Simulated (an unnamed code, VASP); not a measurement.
## One calculation of CuO, two programs

The input INCAR:

```
SYSTEM = CuO
  ALGO = Normal
  EDIFF = 1E-7
  ENCUT = 520
  GGA = CA
  ISIF = 2
  ISMEAR = -1
  LASPH = .True.
  LCHARG = .False.
  LDAU = .True.
  LDAUJ = 0 0
  LDAUL = 2 -1
  LDAUPRINT = 1
  LDAUTYPE = 2
  LDAUU = 5 0
  LMAXMIX = 4
  LREAL = .False.
  LWAVE = .False.
  NBANDS = 25
  NELM = 150
  PREC = Accurate
  SIGMA = 0.05
```

The input KPOINTS:

```
k-points
0
Gamma
  10 10 6
  0 0 0
```

File POSCAR:

```
CuO
1.0
    3.1795331000      0.0000000000      0.0000000000
   -1.5897665500      2.7535564400      0.0000000000
    0.0000000000      0.0000000000      4.4314907300
Cu O
2 2
Direct
    0.0000000000      0.0000000000      0.0000000000
    0.0000000000      0.0000000000      0.5000000000
    0.3333333333      0.6666666667      0.2500000000
    0.6666666667      0.3333333333      0.7500000000
```

Contents of input.yaml:

```yaml
crystal:
  lattice:
    - [3.1795331, 0.0, 0.0]
    - [-1.58976655, 2.75355644, 0.0]
    - [0.0, 0.0, 4.43149073]
  atoms:
    - { symbol: Cu, position: [0.0, 0.0, 0.0] }
    - { symbol: Cu, position: [0.0, 0.0, 0.5] }
    - { symbol: O, position: [0.3333333333, 0.6666666667, 0.25] }
    - { symbol: O, position: [0.6666666667, 0.3333333333, 0.75] }
hamiltonian:
  xc: lda
  pseudopotentials: { kind: paw }
  hubbard: { sites: [{ species: Cu, l: d, u_eff: 5.0 }] }
kpoints:
  mp_grid: { grid: [10, 10, 6] }
scf:
  occupations: { method: fermi_dirac, width: 0.05 }
  n_extra_bands: 10
output:
  forces: true
  stress: true
  eigenvalues: true
  dos: { projected: true, de: 0.05, nscf_kmesh: { grid: [15, 15, 9] } }
```

Measurements of this composition are mostly on another form, of space group No. 15.

Alike in both runs: functional LDA; k mesh 10 × 10 × 6; occupations fermi-dirac, width 0.05 eV; no spin polarisation; Hubbard terms Cu d U = 5.0 eV.

```csv
,VASP,unnamed code
version,VASP 6.6.1,unnamed code
potentials or method,"VASP PAW LDA potentials, release 64 (Cu, O)",unnamed-code PAW
plane-wave cutoff (eV),520,420
valence electrons in the cell,34,50
task,single point,projected density of states
```

The unnamed code gave:

| Quantity | Value |
| --- | --- |
| gap on the k mesh at the Fermi level (eV) | none |
| pressure (GPa) | -7.2 |
| largest component of the traceless stress (GPa) | 26.73 |

Q: Estimate VASP's values.

A: gap on the k mesh at the Fermi level (eV): none; pressure (GPa): -14.6; largest component of the traceless stress (GPa): 26.48.

The programs project onto different local orbitals, so the same U acts differently. A gap of «none» marks a metal or a gap that the smearing closes. The two sets of potentials don't hold the same shells in valence.

Caveats: the run has no spin polarisation; U without spin polarisation on a metal has little footing; the pressure holds a Pulay correction of +1.0 GPa for the finite cutoff (unnamed code); the PAW data sets come from PBE, with cores solved anew for the run's functional, which leaves a small shift of forces and pressure (unnamed code); the density of states is complete only up to the lowest level of the last band computed (unnamed code).

How long it took:

|  | VASP | unnamed code |
| --- | --- | --- |
| wall time | not given | 6.8 s |
| run on | 1 core | 2 threads |
| processor | Intel Xeon 6975P-C (Granite Rapids) | Arm Neoverse V2 |
| launch command | `mpirun -np 1 vasp_std > vasp.out` | `dft run input.yaml --threads 2 --pin off --max-ram 5632MiB --backend cpu --events-out ev --progress --plain --runs-dir out` |

Each run was timed once on a host shared with other jobs, which can slow it. A time includes anything else that the run computed. The unnamed code was a development build. These times show the scale of the cost.
